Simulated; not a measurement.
Input

```yaml
crystal:
  lattice:
    - [2.790810067, 0.0, 0.0]
    - [-1.3954050335, 2.4169124152, 0.0]
    - [0.0, 0.0, 4.9744967363]
  atoms:
    - { symbol: Mo, position: [0.3333333333, 0.6666666667, 0.25] }
    - { symbol: Mo, position: [0.6666666667, 0.3333333333, 0.75] }
hamiltonian:
  xc: blyp
  pseudopotentials:
    kind: paw
    paw:
      Mo: "pseudopotentials/Mo.paw"
basis:
  ecutwfc: 420
  fft_grid_basis: typed
kpoints:
  mp_grid: { grid: [21, 21, 11], shift: [0, 0, 0] }
magnetization:
  spin_polarized: false
scf:
  occupations: { method: fermi_dirac, width: 0.1 }
output:
  write_density: true
  write_potential: true
  elf: true
  volumetric_format: npy
```

and its output:

```
Engine: dft, x86_64-unknown-linux-gnu
Pseudopotentials: kind: paw
Pseudopotential: Mo, paw, valence charge 14, recommended cutoff 420 eV (normal) 
Functional definition: BLYP
  parameter beta = 0.0042
  parameter a = 0.04918
  parameter b = 0.132
  parameter c = 0.2533
  parameter d = 0.349
  exchange = b88_x(beta = beta)
  correlation = lyp_c(a = a, b = b, c = c, d = d)
Crystal: 2 atoms, lattice volume = 33.554 Å³
Basis set: ecut = 420 eV, 677 PW (Γ), exchange–correlation on 40×40×72 points (8 copies of the dense FFT grid, shifted against one another)
Bands: 18, of which v1, the nominal top of the filled ones, is band 14 counted from 1 (13 counted from 0)
Symmetry: 24 space group operations
Space group: P63/mmc (ITA 194), of the structure as read, at distance tolerance 3.2e-5 Å
k-points: 288 of 4851
Non-local potential: Mo, projectors of the file, l = 0: 3, l = 1: 2, l = 2: 2, l = 3: 1
PAW form: soft (Blöchl's): semilocal exchange-correlation on the pseudo side does not see the compensation charge
PAW frozen core: Mo, regenerated for the run's functional, and the local potential with it (the file was generated under x = pbe(κ = 0.804, μ = 0.2195149727645171), c = pbe(β = 0.06672455060314922))
PAW one-centre angular grid: Mo, 590 points (default); XC on 64 Gauss nodes
Initial density: superposition of atomic densities (neutral atoms: chi_scale 0, normalization atom), corrected by the library's trained network
Initial wavefunctions: pseudopotential atomic-orbital guess
Functional: x = b88, c = lyp
SCF iter   1: F=—  HF=-9937.421696 eV  |F-HF|=—  |Δ(HF+E_count)|=         —  Δρ=1.54e-2  dr2=9.51e-2  ethr=1.77e-3  ⟨swp⟩=5.1  Hψ=23498  notcnv=0
SCF iter   2: F=—  HF=-9937.399841 eV  |F-HF|=—  |Δ(HF+E_count)|=   2.19e-2  Δρ=8.36e-3  dr2=2.75e-2  ethr=3.40e-4  ⟨swp⟩=2.0  Hψ=8132  notcnv=0
SCF iter   3: F=—  HF=-9937.392964 eV  |F-HF|=—  |Δ(HF+E_count)|=   6.88e-3  Δρ=1.64e-3  dr2=8.02e-4  ethr=9.84e-5  ⟨swp⟩=2.1  Hψ=7898  notcnv=0
SCF iter   4: F=—  HF=-9937.393002 eV  |F-HF|=—  |Δ(HF+E_count)|=   3.79e-5  Δρ=2.87e-4  dr2=2.01e-5  ethr=2.86e-6  ⟨swp⟩=2.1  Hψ=6801  notcnv=0
SCF iter   5: F=—  HF=-9937.393014 eV  |F-HF|=—  |Δ(HF+E_count)|=   1.21e-5  Δρ=5.24e-5  dr2=7.30e-7  ethr=7.19e-8  ⟨swp⟩=2.0  Hψ=6726  notcnv=0
SCF iter   6: F=-9937.393014 eV  HF=-9937.393014 eV  |F-HF|=1.77e-8  |Δ(HF+E_count)|=   5.65e-7  Δρ=9.36e-6  dr2=1.89e-8  ethr=3.57e-10  ⟨swp⟩=3.8  Hψ=14973  notcnv=0
the search or the solves at the SCF's close seem to have found levels that the self-consistency loop had missed (the run counts 1). By its estimate they hold under 1e-12 electrons; where the run keeps them, the occupations were computed again with them
SCF 1 converged in 6 iterations: F = -9937.393014 eV  dr2 = 1.89e-8
SCF converged after 6 iterations
Free energy (F): -9937.393014 eV
Harris-Foulkes:  -9937.393014 eV  (|F-HF|=1.77e-8)
Internal energy: -9937.300257 eV  (E = F + TS)
E sigma→0 (E₀):  -9937.346636 eV
Entropy (-TS):   -0.092757 eV (-46.379 meV/atom)
Fermi energy:    19.669921 eV
--- Per-component energies (eV) ---
  E_band       = -136.970993
  E_kinetic    = 880.949823
  E_local      = -1689.931889  (includes V_loc(G=0)·N_el)
  E_nonlocal   = 287.240434
  E_hartree    = 559.898988
  E_xc         = -359.334449
  E_vxc        = -447.644613  (∫ρ·V_xc dr)
  E_paw        = -6435.813834  (= ΣΔE_a)
  E_vpaw       = -287.386192  (= ΣTr[D̂ρ^β])
  E_aug_tail   = 0.000065  (compensation charges beyond the density's cutoff)
  E_ewald      = -3180.486295
  E_core_change = 0.176900  (= ΣΔE_core)
  E_smearing   = -0.092757  (= −TS)
  E_closure    = 0.000000  (closes the sum)
  Σ components = -9937.393014   (vs F -9937.393014, Δ=0.00e0)
--- Band table (eV; the first three rows and the last of 288) ---
  k-point 0: bands = ["-41.2270", "-41.0990", "-15.7149", "-14.8176", "-14.6443", "-14.6443", "-14.5548", "-14.5548", "13.1463", "15.1786", "17.9862", "19.0463", "19.0463", "19.4917", "19.4917", "20.3862", "21.0120", "21.0120"]
  k-point 1: bands = ["-41.2245", "-41.1017", "-15.6976", "-14.8367", "-14.6425", "-14.6425", "-14.5566", "-14.5566", "13.2174", "15.1850", "17.9617", "19.0362", "19.0362", "19.4675", "19.4675", "20.1881", "21.0707", "21.0707"]
  k-point 2: bands = ["-41.2170", "-41.1093", "-15.6468", "-14.8922", "-14.6372", "-14.6372", "-14.5619", "-14.5619", "13.4246", "15.1962", "17.8962", "19.0148", "19.0148", "19.4009", "19.4009", "19.6804", "21.2338", "21.2338"]
  k-point 287: bands = ["-40.9682", "-40.9682", "-15.4999", "-15.4999", "-15.3922", "-15.3601", "-14.9539", "-14.9539", "16.8154", "16.8154", "17.1947", "17.4521", "18.6163", "18.6163", "19.9297", "20.1304", "22.7990", "22.7990"]
```

The run behind this (2 atoms in its input) took 3 s of wall time on 2 threads of Intel Xeon Platinum 8559C (Emerald Rapids). The host was shared with other jobs. The program was a development build.
